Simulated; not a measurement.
Method: DFT PBE, scalar-relativistic, plane waves, PAW. All cells share a 420 eV cutoff and Γ-centred k meshes spaced at most about 0.3 Å⁻¹ (about 0.25 or finer for metals, 2π included). No spin polarisation.

Temperature and zero-point effects are left out.

Compare these two cells of LaSi3S3, each relaxed at this level.

A.

Space group I4mm (No. 107). a = 4.996 Å, b = 4.996 Å, c = 11.621 Å, α = 90.00°, β = 90.00°, γ = 90.00°
```json
{"atom": "La", "site": "2a", "symmetry": "4mm", "x": "0.0000", "y": "0.0000", "z": "0.4514"}
{"atom": "Si", "site": "4b", "symmetry": "2mm.", "x": "0.5000", "y": "0.0000", "z": "0.1314"}
{"atom": "Si", "site": "2a", "symmetry": "4mm", "x": "0.5000", "y": "0.5000", "z": "0.2092"}
{"atom": "S", "site": "2a", "symmetry": "4mm", "x": "0.0000", "y": "0.0000", "z": "0.0968"}
{"atom": "S", "site": "4b", "symmetry": "2mm.", "x": "0.0000", "y": "0.5000", "z": "0.3217"}
```

B.

Space group R-3m:H (No. 166). a = 5.271 Å, b = 5.271 Å, c = 17.273 Å, α = 90.00°, β = 90.00°, γ = 120.00°
| atom | site | symmetry | x | y | z |
| --- | --- | --- | --- | --- | --- |
| La | 3b | -3m | 0.6667 | 0.3333 | 0.8333 |
| Si | 9e | .2/m | 0.5000 | 0.0000 | 0.0000 |
| S | 6c | 3m | 0.0000 | 0.0000 | 0.7847 |
| S | 3a | -3m | 0.0000 | 0.0000 | 0.0000 |

Question: Which is lower in energy, and by how much?

Answer: A is lower, by 103 meV/atom. A has space group I4mm (No. 107), 20.7 Å³/atom and no gap on its mesh; B has space group R-3m (No. 166), 19.8 Å³/atom and no gap. The shortest distance is 2.21 Å (Si–S) in A and 2.54 Å (Si–S) in B. The lower one is the more open, so pressure narrows the difference. In A, around La lie 4 S at 2.92 Å, 1 Si at 3.00 Å and 4 Si at 3.26 Å; Si on a site of symmetry 2mm is surrounded by 1 S at 2.21 Å, 2 S at 2.53 Å, 2 Si at 2.66 Å and 2 La at 3.26 Å; S on a site of symmetry 4mm is surrounded by 4 Si at 2.53 Å; 2 more sites not described. In B, La is surrounded by 6 S at 3.16 Å and 6 Si at 3.26 Å; Si is surrounded by 4 S at 2.54–2.64 Å, 4 Si at 2.64 Å and 2 La at 3.26 Å; S on a site of symmetry 3m is surrounded by 3 Si at 2.54 Å and 3 La at 3.16 Å; 1 more site not described. Both come from invented guesses. The lowest form computed isn't among them: it has space group P1 (No. 1), 21.4 Å³/atom and lies 140 meV/atom below the best shown.

In I4mm, R-3m an odd number of electrons in the primitive cell allows no gap without spin; a larger cell or a magnetic state could open one. A magnetic state wasn't ruled out in cells without spin, among them I4mm, R-3m. Cells relaxed within their symmetry can be saddle points. Some types were kept out of the candidates beforehand, so the set may lack a known form.
